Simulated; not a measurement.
# Sb, fcc: geometry optimisation

Method: DFT, BLYP, plane waves (420 eV) with PAW, scalar-relativistic. (PAW data from PBE, frozen cores regenerated.)

k-point mesh 11×11×11, Fermi-Dirac smearing 0.1 eV, no spin polarisation. Cell and atoms relax.

Starting structure:

```yaml
crystal:
  lattice:
    - [0.0, 2.3864604735, 2.3864604735]
    - [2.3864604735, 0.0, 2.3864604735]
    - [2.3864604735, 2.3864604735, 0.0]
  atoms:
    - { symbol: Sb, position: [0.0, 0.0, 0.0] }
hamiltonian:
  xc: blyp
  pseudopotentials:
    kind: paw
    paw:
      Sb: "pseudopotentials/Sb.paw"
basis:
  ecutwfc: 420
  fft_grid_basis: typed
kpoints:
  mp_grid: { grid: [11, 11, 11], shift: [0, 0, 0] }
magnetization:
  spin_polarized: false
scf:
  occupations: { method: fermi_dirac, width: 0.1 }
relax:
  max_steps: 60
  f_tol: 0.01
  cell: {}
```

Question: What cell does the relaxation end in?

Answer: Fm-3m with a = 4.952 Å; 30.36 Å³ per atom against 27.18 at the start (11.7 %).

Question: How much energy does the relaxation gain?

Answer: 54.8 meV per atom.

Path of the relaxation (the plane waves are chosen anew near the end, which can shift the energy a little):

```json
{"step": "0", "E − E(final) (meV/atom)": "54.79", "V (Å³/atom)": "27.183", "P (GPa)": "6.16", "max force (eV/Å)": "0.000"}
{"step": "1", "E − E(final) (meV/atom)": "2.55", "V (Å³/atom)": "31.033", "P (GPa)": "-0.89", "max force (eV/Å)": "0.000"}
{"step": "2", "E − E(final) (meV/atom)": "0.61", "V (Å³/atom)": "30.490", "P (GPa)": "-0.18", "max force (eV/Å)": "0.000"}
{"step": "3", "E − E(final) (meV/atom)": "0.51", "V (Å³/atom)": "30.359", "P (GPa)": "0.01", "max force (eV/Å)": "0.000"}
{"step": "4", "E − E(final) (meV/atom)": "0.00", "V (Å³/atom)": "30.359", "P (GPa)": "-0.01", "max force (eV/Å)": "0.000"}
```

Time and hardware: the BLYP relaxation behind this needed 2.6 s (wall time) on 2 threads (processor not recorded). The program was a development build.
